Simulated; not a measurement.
Relaxing cobalt (diamond)

All numbers below come from DFT, revPBE, plane waves (420 eV) with PAW, scalar-relativistic. (PAW data from PBE, frozen cores regenerated.)

k-point mesh 11×11×11, Fermi-Dirac smearing 0.1 eV, no spin polarisation. Cell and atoms relax.

Starting structure:

```xyz
2
Lattice="0.0000 2.4634 2.4634 2.4634 0.0000 2.4634 2.4634 2.4634 0.0000" Properties=species:S:1:pos:R:3 pbc="T T T"
Co    0.6159    0.6159    0.6159
Co    4.3110    4.3110    4.3110
```

Task: What cell does the relaxation end in?

Result: Fd-3m with a = 4.959 Å; 15.25 Å³ per atom against 14.95 at the start (2.0 %).

Task: How much energy does the relaxation gain?

Result: 2.3 meV per atom.

Path of the relaxation (the plane waves are chosen anew near the end, which can shift the energy a little):

| step | E − E(final) (meV/atom) | V (Å³/atom) | P (GPa) | max force (eV/Å) |
| --- | --- | --- | --- | --- |
| 0 | 2.31 | 14.949 | 2.52 | 0.000 |
| 1 | 0.59 | 15.115 | 1.08 | 0.000 |
| 2 | 0.26 | 15.242 | 0.04 | 0.000 |
| 3 | 0.00 | 15.242 | 0.05 | 0.000 |
| 4 | 0.00 | 15.248 | 0.00 | 0.000 |
| 5 | 0.00 | 15.248 | 0.00 | 0.000 |

Spin polarisation is off here; a magnetic state may lie lower.

Cost: the revPBE relaxation behind this (2 atoms in its input) needed 3 s of wall time on 2 threads of Intel Xeon 6975P-C (Granite Rapids). The host was shared with other jobs. The program was a development build.
